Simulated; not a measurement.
**Ga2SnO2: competing structures**

All numbers below come from an electronic-structure code, DFT PBE, scalar-relativistic, plane waves, PAW. Settings: cutoff 420 eV, Γ-centred meshes spaced at most about 0.3 Å⁻¹, and about 0.25 Å⁻¹ or finer for metals (2π included), Gaussian smearing. No spin polarisation.

Energies over the elements count from the elements' standard structures at the same level (O₂ as a molecule), with no fitted energy shifts. The references include grey tin.

These are static total energies at zero pressure. Only the structures computed here compete, so a lower one can exist. For metals, differences of a few meV/atom aren't resolved. No dispersion correction is applied, so the spacing and binding between layers, chains or molecules are poorly described (P6_3/mmc, P-3m1 at 16.5 Å³/atom, R-3m, P3m1, I4/mmm and others), and this can change margins and order among such cells.

Invented guesses were relaxed alike, and ends that match in structure were merged. ΔE counts from the first row. Coordination counts O atoms around Ga and Sn (those within 1.25 times the shortest such distance or 1.15 times the sum of covalent radii; a plus sign parts nearer from farther groups; the shortest distance is added where it is long for a bond; a slash parts the counts of unlike sites). The ends were matched against large subsets of the Crystallography Open Database and the Materials Project, so a missing match doesn't prove that a structure is unreported.

```csv
#,reached from,type and space group,atoms,Å³/atom,coordination,ΔE (meV/atom),gap on mesh (eV),in databases
1,Tm2TeO2 type (P6_3/mmc),P6_3/mmc (No. 194),10,16.6,"Ga 3, Sn 6 from 3.7 Å",0,0.00,no match
2,a cell proposed by chemical analogy,P-3m1 (No. 164),5,16.5,"Ga 3, Sn 6 from 3.7 Å",38,0.00,no match
3,Bi2TeSe2 type (R-3m),R-3m (No. 166),5,17.9,"Ga 3, Sn 6 from 3.7 Å",41,0.00,no match
4,a cell proposed by chemical analogy,P3m1 (No. 156),5,15.3,"Ga 3 from 2.4 Å/3+3, Sn 3+1 from 3.5 Å",54,0.00,no match
5,a cell proposed by chemical analogy,I4/mmm (No. 139),5,16.7,"Ga 4, Sn 8 from 3.7 Å",134,0.00,no match
6,a cell proposed by chemical analogy,P-3m1 (No. 164),5,15.4,"Ga 3, Sn 6 from 3.1 Å",144,0.00,no match
7,random cell,P4/mmm (No. 123),5,15.6,"Ga 4, Sn 2 from 2.5 Å",154,0.00,no match
8,MnH2O2 type (P-3m1),P-3m1 (No. 164),5,18.9,"Ga 1, Sn 6 from 2.5 Å",162,0.00,no match
9,Ho2GaNi2 type (Immm),Immm (No. 71),5,16.5,"Ga 4 from 2.3 Å, Sn 4 from 2.6 Å",455,0.00,no match
```

The lowest: Space group P6_3/mmc (No. 194), hexagonal, a = 3.174 Å, c = 19.060 Å. Ga has 3 O at 1.96 Å, 3 Sn at 3.17 Å and 6 Ga at 3.17 Å; Sn is surrounded by 6 Ga at 3.17 Å and 6 Sn at 3.17 Å; around O lie 3 Ga at 1.96 Å. Its energy over the elements is −0.97 eV/atom. Whether it is stable depends on the other phases of the system, which aren't compared here. An observed structure of this formula, if there is one, may be missing.

```cif
data_structure
_symmetry_space_group_name_H-M 'P6_3/mmc'
_symmetry_Int_Tables_number 194
_cell_length_a 3.1743
_cell_length_b 3.1743
_cell_length_c 19.0604
_cell_angle_alpha 90.000
_cell_angle_beta 90.000
_cell_angle_gamma 120.000
_cell_volume 166.32
loop_
_atom_site_label
_atom_site_type_symbol
_atom_site_symmetry_multiplicity
_atom_site_Wyckoff_symbol
_atom_site_fract_x
_atom_site_fract_y
_atom_site_fract_z
_atom_site_occupancy
Ga1 Ga 4 f 0.66667 0.33333 0.38555 1
Sn1 Sn 2 b 0.00000 0.00000 0.75000 1
O1 O 4 f 0.66667 0.33333 0.57848 1
```

The second: Space group P-3m1 (No. 164), trigonal, a = 3.180 Å, c = 9.402 Å. Around Ga lie 3 O at 1.96 Å, 3 Sn at 3.17 Å and 6 Ga at 3.18 Å; Sn has 6 Ga at 3.17 Å and 6 Sn at 3.18 Å; O is surrounded by 3 Ga at 1.96 Å. Counting O atoms around Ga and Sn, the first and the second both have Ga 3, Sn 6 from 3.7 Å. Cells relaxed within their symmetry can be saddle points. Some types were kept out of the candidates beforehand, so the set may lack a known form.
